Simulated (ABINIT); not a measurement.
A calculation with ABINIT 10.8.3 (patched build) of CuO (native input, structure from a POSCAR):

The input run.abi:

```
# Pseudopotentials
pp_dirpath "./"
pseudos "Cu.GGA_PBE-JTH.xml, O.GGA_PBE-JTH.xml"

# Structure
structure "poscar:POSCAR"
natom 2

# Plane-wave basis
ecut 26.0
pawecutdg 48.0
pawxcdev 0

# k points
kptopt 1
ngkpt 10 10 10
nshiftk 1
shiftk 0.0 0.0 0.0

# Exchange and correlation
ixc 11

# Bands and occupations
nband 17
occopt 3
tsmear 0.00183747

# SCF cycle
nstep 100
tolvrs 1.0e-9

# Output
iomode 3
prtwf 0
prtden 0
prteig 0
prtebands 0
enunit 2
```

POSCAR

```
CuO
1.0
    2.5525506100      0.0000000000      0.0000000000
    0.0000000000      2.5525506100      0.0000000000
    0.0000000000      0.0000000000      2.5525506100
Cu O
1 1
Direct
    0.0000000000      0.0000000000      0.0000000000  Cu
    0.5000000000      0.5000000000      0.5000000000  O
```

Potentials or basis: JTH PAW PBE v2.0.

The run is started by

```bash
$ mpirun --bind-to none -np 4 abinit run.abi > log 2>&1
```

Measurements of this composition are mostly on another form, of space group No. 15.

**Question.** Write the same calculation in another form: ASE script, structure from a POSCAR.

**Answer.** As run:

Contents of run.py:

```python
import json, os
import numpy as np
from ase.units import GPa
from ase.calculators.abinit import Abinit, AbinitProfile
from ase.io import read

atoms = read('POSCAR')

profile = AbinitProfile(command='mpirun --bind-to none -np 4 abinit', pp_paths=[os.path.abspath('pseudos')])
params = dict(
    pps='pawxml', xc='PBE',
    ecut=707.496,
    pawecutdg=1306.1465,
    pawxcdev=0,
    kptopt=1,
    ngkpt=[10, 10, 10],
    nshiftk=1,
    shiftk=[0.0, 0.0, 0.0],
    ixc=11,
    nband=17,
    occopt=3,
    tsmear=0.05,
    nstep=100,
    tolvrs=1e-09,
    prtwf=0,
    prtden=0,
)

atoms.calc = Abinit(profile=profile, directory='run', **params)
energy = atoms.get_potential_energy()
forces = atoms.get_forces()
stress = atoms.get_stress()
print(f'energy {energy:.6f} eV')
print('forces (eV/A)')
print(np.round(forces, 5))
print('stress (GPa, Voigt, tension positive)', np.round(stress / GPa, 4))
json.dump(dict(energy=energy, forces=forces.tolist(), stress=stress.tolist(), cell=atoms.cell.tolist(), frac=atoms.get_scaled_positions(wrap=False).tolist()), open('results.json', 'w'))
```

POSCAR

```
CuO
1.0
    2.5525506100      0.0000000000      0.0000000000
    0.0000000000      2.5525506100      0.0000000000
    0.0000000000      0.0000000000      2.5525506100
Cu O
1 1
Direct
    0.0000000000      0.0000000000      0.0000000000
    0.5000000000      0.5000000000      0.5000000000
```

Potentials or basis: JTH PAW PBE v2.0.

Launch:

```sh
$ python run.py
```

Both were run:

|  | native input, structure from a POSCAR | ASE script, structure from a POSCAR |
| --- | --- | --- |
| Pressure | 20.5 GPa | 20.5 GPa |
| Band gap on the k mesh | none (metal or under the smearing width) | none (metal or under the smearing width) |
| Valence electrons inside the program's atomic spheres | Cu 17.29; O 4.46 | Cu 17.29; O 4.46 |

Keys that steer only the numerical path or the files written may differ.

Caveat: so large a pressure means that the cell lies far from this level's equilibrium, or that cutoff or potentials fall short; an odd number of electrons without spin polarisation forces a metal; a magnetic or distorted state may lie lower; the run has no spin polarisation; semilocal functionals often make such compounds metallic where correlation or magnetic order opens a gap, which also shifts bond lengths.

Of two timed runs behind this (PBE single point; inputs of 2 atoms), the shorter took 12 s of wall time and the longer 13 s, on 4 MPI ranks of Arm Neoverse V1. The hosts were shared with other jobs.
